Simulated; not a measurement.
BN with an N vacancy — gradients around a point defect

Defect: an N vacancy, cell charge +1, 35 atoms; a supercell of BN (space group P6_3/mmc) built from a Materials Project structure (computed, not necessarily an observed phase), with the ions relaxed around the defect (PBE).

```
CELL_PARAMETERS angstrom
7.50492 0.00000 0.00000
-3.75246 6.49945 0.00000
0.00000 0.00000 7.36932
ATOMIC_POSITIONS crystal
B 0.22149 0.11074 0.75000
B 0.22255 0.44510 0.75000
B 0.22255 0.77745 0.75000
B 0.55603 0.11206 0.75000
B 0.55603 0.44397 0.75000
B 0.55490 0.77745 0.75000
B 0.88926 0.11074 0.75000
B 0.88794 0.44397 0.75000
B 0.88926 0.77851 0.75000
B 0.11128 0.22255 0.25000
B 0.11116 0.55558 0.25000
B 0.11128 0.88872 0.25000
B 0.44449 0.22225 0.25000
B 0.44442 0.55558 0.25000
B 0.44442 0.88884 0.25000
B 0.77775 0.22225 0.25000
B 0.77775 0.55551 0.25000
B 0.77745 0.88872 0.25000
N 0.00027 0.32986 0.75000
N 0.00027 0.67041 0.75000
N 0.32959 0.99973 0.75000
N 0.32959 0.32986 0.75000
N 0.33333 0.66667 0.75000
N 0.67014 0.99973 0.75000
N 0.66667 0.33333 0.75000
N 0.67014 0.67041 0.75000
N 0.00000 0.00000 0.25000
N 0.00001 0.33336 0.25000
N 0.00001 0.66665 0.25000
N 0.33335 0.99999 0.25000
N 0.33335 0.33336 0.25000
N 0.33333 0.66667 0.25000
N 0.66664 0.99999 0.25000
N 0.66667 0.33333 0.25000
N 0.66664 0.66665 0.25000
```

Sites (sets of like atoms) are named by element and the number of their first atom in this list.

The vacancy sits at fractional position (0.0000, 0.0000, 0.7500).

All values are calculated (DFT, r2SCAN, plane waves and PAW, scalar-relativistic, collinear spin, 500 eV cutoff, Γ-centred 3×3×3 k-points, Fermi–Dirac smearing 0.01 eV, cell charge +1), not measured. Start moments as typed (μB): 0.5 0 0 0 0 0 0.5 0 0.5 0 0 0 0 0 0 0 0 0 0 0 0 0 0 0 0 0 0 0 0 0 0 0 0 0 0 by atom.

C_Q = eQV_zz/h, which is 24.18 MHz for Q = 1 b and V_zz = 10²¹ V/m²; η = (V_xx − V_yy)/V_zz.

Moments used: Q(11B) = 40.59 mb; Q(14N) = 20.44 mb.

The last gradient column comes from a run on the pure host: its own cell of 4 atoms at the same lattice, r2SCAN, 15×15×5 k-points, ions relaxed with PBE. Small differences can come from the two k-meshes.

(1) What gradients do the nuclei at and around the defect feel?

## Answers

(1) The start moments die out, and the cell ends without spin.

| site | atoms alike | distance (Å) | to the next image (Å) | V_zz (10²¹ V/m²) | η | C_Q (MHz) | V_zz (η) in the pure host |
| --- | --- | --- | --- | --- | --- | --- | --- |
| B1 | 3 | 1.44 | 6.30 | -2.87 | 0.61 | -2.82 | 2.92 (0.00) |
| N19 | 6 | 2.47 | 5.03 | 1.57 | 0.24 | 0.775 | -0.26 (0.00) |
| B2 | 3 | 2.89 | 5.20 | 3.05 | 0.10 | 2.99 | 2.92 (0.00) |
| N27 | 1 | 3.68 | 3.68 | 0.35 | 0.00 | 0.171 | -0.26 (0.00) |
| B4 | 3 | 3.82 | 3.82 | 2.82 | 0.14 | 2.77 | 2.92 (0.00) |
| B10 | 3 | 3.96 | 3.96 | 2.94 | 0.02 | 2.88 | 2.92 (0.00) |
| B11 | 3 | 5.31 | 5.31 | 2.94 | 0.00 | 2.88 | 2.92 (0.00) |
| N32 | 1 | 5.69 | 5.69 | 0.018 | 0.00 | 0.009 | -0.26 (0.00) |

The nearest sites are listed, then the nearest (where missing) and the farthest of each element: 8 of 13 sites, with |V_zz| up to 2.94 on the others.

Against the pure host, among the host's own atoms, the gradient tensor moves most on B1 at 1.44 Å, by 2.02 along its most changed direction (V_zz from 2.92 to -2.87, now along another axis); on N32, the farthest listed (5.69 Å), it moves by 0.28. On B1 and N19 the largest value lies along another axis than in the host, so the two V_zz can't be compared directly. On N27 the defect's part outweighs the host's, and V_zz turns sign along the same axis.

The defect repeats with the cell of 35 atoms, so it feels its images. N27, B4, B10, B11 and N32 lie about as near to a second image as to the first, so V_zz and η there (zeros too) aren't those beside a lone defect. A uniform background compensates the cell's charge. The program didn't check the stability of this electronic state in full, so a lower one may lie near.  At these positions the forces reach 0.3 eV/Å with r2SCAN.

Of two timed runs behind this (inputs of 4 to 35 atoms), the shorter needed 6.6 s of wall time and the longer 4.1 min, on one thread of Arm Neoverse V1 or Arm Neoverse V2. Launch command: `dft run input.yaml --threads 1 --pin off --max-ram 3072MiB --backend cpu --events-out ev --progress --plain --runs-dir out`. The machines were shared, and the program was a development build.
